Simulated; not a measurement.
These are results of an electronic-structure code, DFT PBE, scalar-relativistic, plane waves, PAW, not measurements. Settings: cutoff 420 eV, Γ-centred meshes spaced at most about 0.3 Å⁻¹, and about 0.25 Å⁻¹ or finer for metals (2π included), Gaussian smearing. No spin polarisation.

Temperature and zero-point effects are left out.

Two relaxed structures of Ta3BN3:

1.

```
CELL_PARAMETERS angstrom
3.70664 0.00000 0.00000
0.00000 4.26819 0.00000
0.00000 0.00000 6.26415
ATOMIC_POSITIONS crystal
Ta 0.00000 0.00000 0.64165
Ta 0.50000 0.00000 0.19232
Ta 0.50000 0.50000 0.83761
B 0.50000 0.00000 0.83257
N 0.00000 0.50000 0.68985
N 0.50000 0.50000 0.14844
N 0.00000 0.00000 0.32422
```

2.

```
CELL_PARAMETERS angstrom
-2.18362 2.18362 4.32845
2.18362 -2.18362 4.32845
2.18362 2.18362 -4.32845
ATOMIC_POSITIONS crystal
Ta 0.61453 0.11453 0.50000
Ta 0.11453 0.61453 0.50000
Ta 0.85958 0.85958 0.00000
B 0.60185 0.60185 0.00000
N 0.86071 0.36071 0.50000
N 0.36071 0.86071 0.50000
N 0.10876 0.10876 0.00000
```

**Question.** Which is lower in energy, and by how much?

**Answer.** Cell 2 is lower, by 86 meV/atom. Cell 1 has space group Pmm2 (No. 25), 14.2 Å³/atom and no gap on its mesh; cell 2 has space group I4mm (No. 107), 11.8 Å³/atom and no gap. Counting B or N atoms around Ta (for each partner element, those within 1.25 times its shortest distance or 1.15 times the sum of covalent radii, where it is the nearest in units of that sum or under 1.3), cell 1 has Ta 5 and cell 2 has Ta 6. The denser one is the lower, and pressure would at first widen the difference. In cell 1, around Ta on its first site lie 1 N at 1.99 Å, 2 N at 2.16 Å, 2 B at 2.21 Å and 4 Ta at 3.08 Å; around B lie 5 Ta at 2.13–2.25 Å; N on its first site is surrounded by 4 Ta at 2.07–2.16 Å; 4 more sites not described. In cell 2, Ta on a site of symmetry 2mm has 4 N at 2.13–2.20 Å, 2 B at 2.19 Å and 8 Ta at 3.04–3.10 Å; around B lie 5 Ta at 2.19–2.23 Å; N on a site of symmetry 2mm has 4 Ta at 2.13–2.20 Å; 2 more sites not described. Both come from invented guesses. The lowest form computed isn't among them: it has space group Pm-3m (No. 221), 11.8 Å³/atom and lies 81 meV/atom below the best shown.

These runs have no spin–orbit coupling, which can matter for Ta. A magnetic state wasn't ruled out in cells without spin, among them Pmm2, I4mm. Cells relaxed within their symmetry can be saddle points. Some candidate types were left out of the draw beforehand, so a known form may be missing.
